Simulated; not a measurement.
The elements of this relaxed trial crystal are hidden behind letters.

```
lattice vectors (Å)
  -1.8321    1.8321    7.6962
   1.8321   -1.8321    7.6962
   1.8321    1.8321   -7.6962
fractional positions
X 0.5000 0.5000 0.0000
Z 0.8333 0.8333 0.0000
Z 0.1667 0.1667 0.0000
Q 0.0000 0.0000 0.0000
Q 0.6780 0.6780 0.0000
Q 0.3220 0.3220 0.0000
```

The calculation used an electronic-structure code, DFT PBE, scalar-relativistic, plane waves, PAW. The final run on the 6-atom cell used 420 eV, a Γ-centred 14×14×14 mesh, 0.10 eV smearing and no spin polarisation.

```
Space group                                 : I4/mmm (No. 139)
Conventional cell                           : a = 3.664 Å, c = 15.392 Å
Volume per atom                             : 17.22 Å³
Density                                     : 6.08 g/cm³
Formation energy                            : −0.41 eV/atom
Gap on the 14×14×14 mesh of the 6-atom cell : 0 eV (a metal)
```

Energies are uncorrected and count from the elements' standard states at the same level.

Problem. X is an s-block element of period 3, Z is a d-block element of period 4 and Q is a p-block element of period 4. Which elements are they?

Solution. X = Mg, Z = Ni, Q = Se, so the formula is MgNi2Se3. Density times volume gives a mean mass of 6.08 × 17.22/1.6605 = 63.1 u per atom, and this set has 63.1 u. Around Mg lie 6 Se at 2.59–2.74 Å; Ni is surrounded by 1 Se at 2.39 Å and 5 Se at 2.57–2.60 Å; around Se on a site of symmetry 4/mmm lie 2 Ni at 2.57 Å and 4 Mg at 2.59 Å; 1 more site not described. Other sets within the hints have nearly the same mass, so mass alone doesn't settle it; this one was computed.

No Hubbard U is applied to the 3d shell of Ni. Trial moments died out on the coarse mesh, so the last step has no spin; another magnetic start might hold. Symmetry constrained the relaxation, so the result can be a saddle point. Another cell of MgNi2Se3 relaxed alike, in P6_3/mmc, lies 55 meV/atom lower, so this cell isn't the stable form at this level.

Wall times, where recorded: PBE single point (6 atoms), 48 s; PBE cell relaxation (3 runs, 6 to 12 atoms), 2.7 to 3.4 min each. They ran on one thread of Intel Xeon 6975P-C (Granite Rapids). Launch command: `dft run input.yaml --threads 1 --pin off --max-ram 2560MiB --backend cpu --events-out ev --progress --plain --runs-dir out`. The times give a sense of scale, and aren't a controlled comparison. The hosts were shared, and the program was a development build.
